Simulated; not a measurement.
Competing defect configurations in rocksalt NaCl, charge 0

Calculated with an electronic-structure code (density functional theory, PAW, plane waves); no spin–orbit coupling unless a column names it. Supercell Cl32Na33, charge 0, a = 11.200 Å, b = 11.200 Å, c = 11.200 Å, α = 90.00°, β = 90.00°, γ = 90.00°, the single k point (¼, ¼, ¼). All starts hold the same atoms, so total energies compare directly. Each was relaxed with PBEsol in a fixed cell.

Starts (places in fractions of the cell):
- start 1: Na started in the widest void at (0.375, 0.375, 0.375)
- start 2: an added Na started as a split pair with a Na atom at (0.500, 0.500, 0.500)

Problem. Which start is likely to end lowest, and by about how much?

Solution. All starts ended in one structure, by their energies and neighbours.

| start | PBEsol energy above the lowest (eV) | moment (μB, PBEsol) | nearest atoms at the end (Å) |
| --- | --- | --- | --- |
| start 1 | 0.00 | 0.9 | Cl 2.52, Cl 2.52, Cl 2.52, Cl 2.52 |
| start 2 | 0.00 | 0.9 | Cl 2.51, Cl 2.51, Cl 2.52, Cl 2.52 |

 In start 2 an atom moved over 1.2 Å, so the end is another structure than the start's name says.

Nearest atoms count from the first placed atom, else from the first vacant site. Each end is a point of small forces, not tested as a minimum, and a lower structure may exist that no start reached.

Time and hardware: of two timed runs behind this (inputs of 65 atoms), the shorter took 4.5 s of wall time and the longer 12 s, on one NVIDIA GB200 GPU, with 8 threads of Arm Neoverse V2. For example: PBEsol relaxation, 12 s. The hosts were shared, so the times are rough. The program was a development build.
